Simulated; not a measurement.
**Al$_{5}$InSb$_{6}$ (P-4m2) at 2 levels of theory**

One geometry, relaxed with PBE; plane waves with PAW potentials, scalar-relativistic. No spin polarisation. Gaps are the least over mesh and band path; pressure is positive in compression.

```yaml
crystal:
  lattice:
    - [4.45004, 0.00000, 0.00000]
    - [0.00000, 4.45004, 0.00000]
    - [0.00000, 0.00000, 18.85658]
  atoms:
    - { symbol: Al, position: [0.00000, 0.00000, 0.82656] }
    - { symbol: Al, position: [0.50000, 0.50000, 0.66319] }
    - { symbol: Al, position: [0.00000, 0.00000, 0.50000] }
    - { symbol: Al, position: [0.50000, 0.50000, 0.33681] }
    - { symbol: Al, position: [0.00000, 0.00000, 0.17344] }
    - { symbol: In, position: [0.50000, 0.50000, 0.00000] }
    - { symbol: Sb, position: [0.50000, 0.00000, 0.74483] }
    - { symbol: Sb, position: [0.00000, 0.50000, 0.58159] }
    - { symbol: Sb, position: [0.50000, 0.00000, 0.41841] }
    - { symbol: Sb, position: [0.00000, 0.50000, 0.25517] }
    - { symbol: Sb, position: [0.50000, 0.00000, 0.09279] }
    - { symbol: Sb, position: [0.00000, 0.50000, 0.90721] }
```

```tsv
level	cutoff (eV)	k mesh	gap (eV)	pressure (GPa)
PBE	420	6×6×2	0.88	0.0
```

Problem. What comes out on the same cell with LDA?

Solution.
| level | cutoff (eV) | k mesh | gap (eV) | pressure (GPa) |
| --- | --- | --- | --- | --- |
| LDA | 420 | 6×6×2 | 0.70 | -2.9 |

Spin-orbit coupling matters for the bands of heavy elements and is left out.

The structure comes from a generated guess; another structure or a mixture of phases may lie lower.

Wall times with 12 atoms in the input, where recorded: PBE cell relaxation, 3.6 min; PBE single point, 4.9 min; LDA single point, 5.1 min. They ran on one thread of Intel Xeon Platinum 8259CL (Skylake/Cascade Lake). Launch command: `dft run input.yaml --threads 1 --pin off --max-ram 2560MiB --backend cpu --events-out ev --progress --plain --runs-dir out`. Each time covers all that its run computed. The hosts were shared, so the times are rough. The program was a development build.
